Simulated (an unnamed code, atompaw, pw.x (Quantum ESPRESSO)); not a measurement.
Equation-of-state test of one PAW (atompaw) potential (Ru)

ruthenium, PAW, made with atompaw 4.2.0.5 (PBEsol, scalar-relativistic). Core [Kr], reference 4d7 5s0.5 5p0.5. Waves: 5s (bound): rc 3.00 bohr; 5s channel at 2.8 Ry: rc 2.65 bohr; 5p (bound): rc 3.00 bohr; 5p channel at 1.1 Ry: rc 3.00 bohr; 4d (bound): rc 3.00 bohr; 4d channel at 3.55 Ry: rc 3.00 bohr. Local part: ultrasoft scheme with l = 3 at 0 Ry, radius 2.30 bohr. Core correction: smooth core density matched at 1.90 bohr. Augmentation charge: besselshape compensation charge, radius 3.00 bohr; PAW radius 3.00 bohr; waves and projectors: custom rrkj gramschmidtortho.

Crystal test: fcc Ru in pw.x 7.5, no spin, 15³ k-points, Fermi–Dirac smearing 0.01 Ry, cutoffs 40/400 Ry. The reference is all-electron LAPW (unnamed code) with the same functional, mesh and smearing; V0 and B0 come from Birch–Murnaghan fits to the pressures at five volumes. Errors are pseudo minus all-electron; Δ is the rms difference of the E(V) curves that follow from these fits, minima aligned, over ±6 % about the mean V0. Mesh and smearing are coarse, so the numbers serve the comparison and aren't converged zero-temperature values; the lattice is a test structure that the element need not adopt.

All-electron: a0 = 3.770 Å (V0 = 13.40 Å³/atom), B0 = 338.1 GPa.

How far does the potential miss the all-electron equation of state?

mean pressure error (GPa): +1.49; a0 (Å): 3.776; a0 error (%): +0.16; B0 error (%): -2.8; Δ (meV/atom): 4.5. The largest radius (3.00 bohr) exceeds half the bond length (2.52 bohr), so the spheres overlap, which is one possible source of error among others. The logarithmic derivative shows an extra or strongly shifted pseudo pole above the reference energy (s near 0.30 Ry).

| V (Å³/atom) | P all-electron (GPa) | P pseudo (GPa) |
| --- | --- | --- |
| 12.682 | 21.13 | 22.45 |
| 13.016 | 10.45 | 11.84 |
| 13.350 | 1.19 | 2.78 |
| 13.684 | -6.81 | -5.21 |
| 14.018 | -13.74 | -12.17 |

At the middle volume, how do free energy and pressure move when the wave cutoff is lowered (ecutrho held at 400 Ry)?

```csv
cutoff (Ry),shift of F (meV/atom),shift of P (GPa)
18,+13.8,-0.58
24,+2.8,-0.08
32,+0.3,-0.04
```

The run at the middle volume (120 k-points, 9 iterations) took about 16 s on one core of a shared host (Intel(R) Xeon(R) Platinum 8124M CPU @ 3.00GHz, 72 threads, 138 GiB, load 13).
